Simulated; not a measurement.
The elements of this relaxed trial crystal are hidden behind letters.

```
lattice vectors (Å)
   2.0260    1.1697    4.9107
  -2.0260    1.1697    4.9107
   0.0000   -2.3394    4.9107
fractional positions
X 0.0000 0.0000 0.0000
Z 0.5000 0.5000 0.5000
Q 0.7594 0.7594 0.7594
Q 0.2406 0.2406 0.2406
```

The calculation used DFT PBE, scalar-relativistic, plane waves, PAW. Plane waves to 420 eV, a 12×12×12 mesh through Γ for the 4-atom cell and 0.10 eV Gaussian smearing; collinear spin.

| Quantity | Value |
| --- | --- |
| Space group | R-3m (No. 166) |
| Conventional cell | a = 4.052 Å, c = 14.732 Å |
| Volume per atom | 17.46 Å³ |
| Density | 3.59 g/cm³ |
| Formation energy | −0.22 eV/atom |
| Gap on the 12×12×12 mesh of the 4-atom cell | 0 eV (a metal) |
| Net moment per atom | 0.53 μB |

Energies are uncorrected and count from the elements' standard states at the same level.

Problem. X is an s-block element of period 3, Z is a d-block element of period 4 and Q is a p-block element of period 3. Which elements are they?

Solution. X = Mg, Z = Fe, Q = Cl, so the formula is MgFeCl2. Density times volume gives a mean mass of 3.59 × 17.46/1.6605 = 37.7 u per atom, and this set has 37.8 u. Among the elements that the hints allow, noble gases aside, only these give it. Around Mg lie 6 Cl at 2.71 Å; around Fe lie 6 Cl at 2.58 Å; Cl is surrounded by 3 Fe at 2.58 Å and 3 Mg at 2.71 Å.

In such compounds of Fe a zero gap at this level may well be an artefact, since no Hubbard U is applied. Another magnetic order may lie lower. Symmetry constrained the relaxation, so the result can be a saddle point.

Wall-clock times with 4 atoms in the input, where recorded: PBE single point, 16 s; PBE cell relaxation (2 runs), 2.6 to 6.9 min each. They ran on one thread of Intel Xeon at 2.5 GHz (Skylake/Cascade Lake). Launch command: `dft run input.yaml --threads 1 --pin off --max-ram 2560MiB --backend cpu --events-out ev --progress --plain --runs-dir out`. Each time covers all that its run computed. The hosts were shared with other jobs. The program was a development build.
